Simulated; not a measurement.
Theory: DFT PBE, scalar-relativistic, plane waves, PAW. Settings: cutoff 420 eV, Γ-centred meshes spaced at most about 0.3 Å⁻¹, and about 0.25 Å⁻¹ or finer for metals (2π included), Gaussian smearing. No spin polarisation.

All energies are static (0 K, no zero-point motion).

Compare these two cells of Y2Lu3F, each relaxed at this level.

1.

Space group P-6m2 (No. 187). a = 5.400 Å, b = 5.400 Å, c = 6.637 Å, α = 90.00°, β = 90.00°, γ = 120.00°
| atom | site | symmetry | x | y | z |
| --- | --- | --- | --- | --- | --- |
| Y | 2i | 3m. | 0.6667 | 0.3333 | 0.2648 |
| Lu | 1b | -6m2 | 0.0000 | 0.0000 | 0.5000 |
| Lu | 1c | -6m2 | 0.3333 | 0.6667 | 0.0000 |
| Lu | 1d | -6m2 | 0.3333 | 0.6667 | 0.5000 |
| F | 1a | -6m2 | 0.0000 | 0.0000 | 0.0000 |

2.

Space group P4mm (No. 99). a = 4.505 Å, b = 4.505 Å, c = 8.388 Å, α = 90.00°, β = 90.00°, γ = 90.00°
```
atom  site  symmetry       x       y       z
   Y    1a       4mm  0.0000  0.0000  0.9197
   Y    1b       4mm  0.5000  0.5000  0.6503
  Lu    1a       4mm  0.0000  0.0000  0.5426
  Lu    2c      2mm.  0.5000  0.0000  0.2709
   F    1b       4mm  0.5000  0.5000  0.9090
```

**Question.** Which would you expect to be lower, and how large is the difference?

**Answer.** Cell 2 is lower, by 158 meV/atom. Cell 1 has space group P-6m2 (No. 187), 27.9 Å³/atom and no gap on its mesh; cell 2 has space group P4mm (No. 99), 28.4 Å³/atom and no gap. Counting Lu or Y atoms around F (for each partner element, those within 1.25 times its shortest distance or 1.15 times the sum of covalent radii, where it is the nearest in units of that sum or under 1.3; the shortest distance is added where it exceeds 1.18 times the sum of covalent radii), cell 1 has F 5 from 3.1 Å and cell 2 has F 1. In cell 1, around Y lie 1 Y at 3.12 Å, 9 Lu at 3.49–3.58 Å, 1 Y at 3.52 Å and 3 F at 3.58 Å; around Lu on its first site lie 3 Lu at 3.12 Å, 2 F at 3.32 Å and 6 Y at 3.49 Å; F is surrounded by 3 Lu at 3.12 Å, 2 Lu at 3.32 Å and 6 Y at 3.58 Å; 2 more sites not described. In cell 2, Y on its first site is surrounded by 1 Lu at 3.16 Å, 4 F at 3.19 Å, 4 Lu at 3.71 Å and 4 Y at 3.91 Å; Lu on a site of symmetry 4mm is surrounded by 5 Y at 3.16–3.31 Å and 4 Lu at 3.20 Å; around F lie 1 Y at 2.17 Å and 4 Y at 3.19 Å; 2 more sites not described. Both come from invented guesses.

Cells relaxed within their symmetry can be saddle points.
